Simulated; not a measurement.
Two states of Mn₂GaN

```
Ga Mn N
1.0
     3.76985    0.01172   -0.01223
     0.01172    3.88165   -0.01533
    -0.01223   -0.01533    3.85297
Ga Mn N
1 2 1
Direct
  0.04768 0.02682 0.01016
  0.96801 0.44431 0.52391
  0.47724 0.01121 0.48100
  0.44863 0.47331 0.54475
```

Method: PBE, with U_eff = 1.27 eV on Mn d (all-electron-ortho-atomic projectors); PAW, plane waves to 420 eV, 5×5×5 (shifted by 0, 0.5, 0 steps) mesh, fermi-dirac occupations (width 0.0102 eV), atoms fixed.

State A: Mn2 up, Mn3 up (collinear spin). State B: Mn2 up, Mn3 down (collinear spin).

Task: Compare the two self-consistent states.

Result: State B is lower by 73.2 meV an atom at zero smearing.

```tsv
state	free energy (meV/atom)	largest moment in a small sphere (μB)	net moment (μB/cell)	gap on mesh (eV)	pressure (GPa)	largest force (eV/Å)
A	73.2	2.53	5.47	metal	2.5	2.84
B	0.0	2.66	0.14	metal	5.4	2.86
```

Origin: a cell with a point defect, so it need not be a known compound. Caveats: another magnetic order, which this cell may not hold, can open a gap; the k mesh is coarse if the cell is a metal; atoms or cell far from equilibrium.

Of two timed runs behind this (inputs of 4 atoms), the shorter needed 60 s of wall time and the longer 66 s, on one thread (processor not recorded). Launch command: `dft run input.yaml --threads 1 --pin off --max-ram 2560MiB --backend cpu --events-out ev --progress --plain --runs-dir out`. The program was a development build.
